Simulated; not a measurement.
# Relaxing vanadium (fcc)

Theory: DFT, PBE, plane waves (420 eV) with PAW, scalar-relativistic.

k-point mesh 14×14×14, Fermi-Dirac smearing 0.05 eV, starting moments 1.00 μB. Cell and atoms relax.

Starting structure:

```yaml
crystal:
  lattice:
    - [0.0, 1.9050006274, 1.9050006274]
    - [1.9050006274, 0.0, 1.9050006274]
    - [1.9050006274, 1.9050006274, 0.0]
  atoms:
    - { symbol: V, position: [0.0, 0.0, 0.0], spin: 1.0 }
hamiltonian:
  xc: pbe
  pseudopotentials:
    kind: paw
    paw:
      V: "pseudopotentials/V.paw"
basis:
  ecutwfc: 420
  fft_grid_basis: typed
kpoints:
  mp_grid: { grid: [14, 14, 14], shift: [0, 0, 0] }
magnetization:
  spin_polarized: true
scf:
  occupations: { method: fermi_dirac, width: 0.05 }
relax:
  max_steps: 60
  f_tol: 0.01
  cell: {}
```

**Question.** What cell does the relaxation end in?

**Answer.** Fm-3m with a = 3.817 Å; 13.90 Å³ per atom against 13.83 at the start (0.6 %).

**Question.** How much energy does the relaxation gain?

**Answer.** 0.2 meV per atom.

**Question.** Which magnetic state does it end in?

**Answer.** non-magnetic.

Run time: a run of the PBE relaxation behind this took 3.1 s on 2 threads of Intel Xeon 6975P-C (Granite Rapids), with a peak memory of 0.32 GiB. Launch command: `dft run input.yaml --threads 2 --pin off --max-ram 6144MiB --backend cpu --events-out ev --progress --plain --runs-dir out`. The host was shared, and the program was a development build.
